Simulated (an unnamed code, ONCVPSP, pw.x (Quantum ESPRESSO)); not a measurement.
From atom to crystal: ONCV potential for W

ONCVPSP 4.0.1.1 (patched build) input, shortened (lines: element, Z, core and valence counts, functional; n l f; lmax; l rc ep ncon nbas qcut; lloc lpopt rc5 dvloc0; l nproj debl; icmod fcfact rcfact), PBE, scalar-relativistic:

```
  W 74.00   10    3        4      upf
    1    0    2.00
    2    0    2.00
    2    1    6.00
    3    0    2.00
    3    1    6.00
    3    2   10.00
    4    0    2.00
    4    1    6.00
    4    2   10.00
    4    3   14.00
    5    0    2.00
    5    1    6.00
    5    2    4.00
    2
    0    1.70    0.00    4    8    9.10
    1    1.85    0.00    5    8    8.30
    2    1.75    0.00    4    9    5.60
    4    5    1.70    4.00
    0    2    1.90
    1    2    2.80
    2    2    2.40
    1    0.50    0.00
```

In the s channel the program set the typed energies aside and used -3.497, 0.050 Ha.

Atomic tests: cutoffs needed: 25 Ha and 29 Ha (the cutoffs (Ha) at which the residual kinetic energy of the hardest occupied pseudo-wave falls to 1 and 0.1 mHa per electron); ghost test: ghosts flagged at negative energy: s at -534.7 eV; no localised positive-energy state flagged; a true bound ghost makes a file unfit for plane-wave use; largest excitation error: -16 meV (all-electron minus pseudo) for 5s2 5p6 5d3, out of 4 test configurations.

Crystal test: bcc W in pw.x 7.5, no spin, 14³ k-points, Fermi–Dirac smearing 0.01 Ry, cutoffs 70/280 Ry. The reference is all-electron LAPW (unnamed code) with the same functional, mesh and smearing; V0 and B0 come from Birch–Murnaghan fits to the pressures at five volumes. Errors are pseudo minus all-electron; Δ is the rms difference of the E(V) curves that follow from these fits, minima aligned, over ±6 % about the mean V0. Mesh and smearing are coarse, so the numbers serve the comparison and aren't converged zero-temperature values; the lattice is a test structure that the element need not adopt.

All-electron: a0 = 3.184 Å (V0 = 16.15 Å³/atom), B0 = 300.6 GPa.

Q: How far does the potential miss the all-electron equation of state?

A: mean pressure error (GPa): +60.13. The pressure does not cross zero within the volumes sampled, so no fit is given. This is a poor potential for the solid. Note: ghosts flagged at negative energy: s at -534.7 eV; no localised positive-energy state flagged. A true bound ghost makes a file unfit for plane-wave use.

```tsv
V (Å³/atom)	P all-electron (GPa)	P pseudo (GPa)
15.323	17.51	75.90
15.727	8.35	67.96
16.130	0.30	60.65
16.533	-6.79	54.17
16.936	-13.02	48.30
```

Q: At the middle volume, how do free energy and pressure move when the wave cutoff is lowered (ecutrho kept at four times it)?

A:

```csv
cutoff (Ry),shift of F (meV/atom),shift of P (GPa)
32,+416595.0,-7658.89
42,+137570.4,-5226.26
56,+10138.8,-957.93
```

The run at the middle volume (104 k-points, 8 iterations) took about 21 s on one core of a shared host (Neoverse-V1, 32 threads, 247 GiB, load 12).
